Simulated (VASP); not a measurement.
# BaTe: forms and broadenings of the independent-particle spectrum

BaTe, Fm-3m (no. 225), 2 atoms in the cell. PBE, independent-particle dielectric function; PAW potentials Ba_sv, Te (PBE set).

## Input

INCAR.step1:
```
  PREC = Accurate
  ENCUT = 230
  ISMEAR = 0
  SIGMA = 0.02
  EDIFF = 1E-8
  LASPH = True
  KPAR = 4
  LWAVE = False
  LCHARG = False
  LEPSILON = True
```

INCAR.step2, as INCAR.step1 but for:
```
- LWAVE = False
- LEPSILON = True
+ LWAVE = True
+ NBANDS = 40
```

INCAR.step3:
```
  PREC = Accurate
  ENCUT = 230
  ISMEAR = 0
  SIGMA = 0.02
  EDIFF = 1E-7
  LASPH = True
  KPAR = 4
  LWAVE = False
  LCHARG = False
  LOPTICS = True
  NBANDS = 40
  NEDOS = 2000
  CSHIFT = 0.1
  ALGO = None
  NELM = 1
  ISTART = 1
```

INCAR.step4, as INCAR.step3 but for:
```
+ LNABLA = True
```

INCAR.step5, as INCAR.step4 but for:
```
- LNABLA = True
+ LPEAD = True
+ IPEAD = 3
```

INCAR.step6, as INCAR.step5 but for:
```
- IPEAD = 3
+ IPEAD = 1
```

INCAR.step7 changes the same tag again: IPEAD = 4.

INCAR.step8, as INCAR.step7 but for:
```
- CSHIFT = 0.1
- LPEAD = True
- IPEAD = 4
+ CSHIFT = 0.01
```

INCAR.step9, as INCAR.step8 but for:
```
- CSHIFT = 0.01
+ CSHIFT = 0.3
```

INCAR.step10 changes the same tag again: CSHIFT = 0.03.

INCAR.step11, as INCAR.step10 but for:
```
- ISMEAR = 0
- CSHIFT = 0.03
+ ISMEAR = -5
+ CSHIFT = 0.1
```

INCAR.step12, as INCAR.step11 but for:
```
- ISMEAR = -5
- SIGMA = 0.02
+ ISMEAR = 0
+ SIGMA = 0.2
```

INCAR.step13, as INCAR.step12 but for:
```
- SIGMA = 0.2
+ SIGMA = 0.02
+ OMEGAMAX = 12
```

INCAR.step14, as INCAR.step13 but for:
```
- OMEGAMAX = 12
+ OMEGAMAX = 60
```

KPOINTS:
```
k-points
0
Gamma
  10 10 10
```

POSCAR:
```
BaTe
1.0
    0.0000000000      3.4100000000      3.4100000000
    3.4100000000      0.0000000000      3.4100000000
    3.4100000000      3.4100000000      0.0000000000
Ba Te
1 1
Direct
    0.0000000000      0.0000000000      0.0000000000
    0.5000000000      0.5000000000      0.5000000000
```

Commands (each step's output is kept before the next begins):
```
cat potpaw_PBE.64/Ba_sv/POTCAR potpaw_PBE.64/Te/POTCAR > POTCAR
cp INCAR.step1 INCAR
mpirun -np 4 vasp_std > vasp.out
rm WAVECAR CHG
cp INCAR.step2 INCAR
mpirun -np 4 vasp_std > vasp.out
cp INCAR.step3 INCAR
mpirun -np 4 vasp_std > vasp.out
cp INCAR.step4 INCAR
mpirun -np 4 vasp_std > vasp.out
cp INCAR.step5 INCAR
mpirun -np 4 vasp_std > vasp.out
cp INCAR.step6 INCAR
mpirun -np 4 vasp_std > vasp.out
cp INCAR.step7 INCAR
mpirun -np 4 vasp_std > vasp.out
cp INCAR.step8 INCAR
mpirun -np 4 vasp_std > vasp.out
cp INCAR.step9 INCAR
mpirun -np 4 vasp_std > vasp.out
cp INCAR.step10 INCAR
mpirun -np 4 vasp_std > vasp.out
cp INCAR.step11 INCAR
mpirun -np 4 vasp_std > vasp.out
cp INCAR.step12 INCAR
mpirun -np 4 vasp_std > vasp.out
cp INCAR.step13 INCAR
mpirun -np 4 vasp_std > vasp.out
cp INCAR.step14 INCAR
mpirun -np 4 vasp_std > vasp.out
```

## Result

- Direct gap on the mesh (eV): 1.71
- Gap on the mesh (eV): 1.33
- Bands: 40

One ground state, settings moved in the last step alone:

| Settings | ε at zero frequency | Mean energy of the absorption, weighted by Im ε (eV) | Time (s) |
|---|---|---|---|
| longitudinal form, CSHIFT 0.1 | 7.10 | 5.53 | 3 |
| transversal form (LNABLA) | 7.19 | 5.57 | 4 |
| finite differences (LPEAD), order 3 | 7.08 | 5.53 | 6 |
| finite differences (LPEAD), order 1 | 6.87 | 5.60 | 4 |
| finite differences (LPEAD), order 4 | 7.09 | 5.53 | 6 |
| CSHIFT 0.3 | 7.07 | 5.57 | 4 |
| tetrahedron method | 6.96 | 5.59 | 4 |
| SIGMA 0.2 | 7.11 | 5.53 | 3 |
| OMEGAMAX 12, which cuts the spectrum short | 6.64 | 5.50 | 3 |
| OMEGAMAX 60 | 7.10 | 5.53 | 4 |

The mean energy covers the spectrum up to 12 eV.

On the same mesh, density-functional perturbation theory with local fields gives ε = 6.58.

Limits: Spin-orbit coupling is left out, which can matter with atoms this heavy.

VASP 6.6.1 took 144 s on 4 cores (Intel Xeon Platinum 8259CL @ 2.50GHz (Skylake/Cascade Lake)), a shared host.
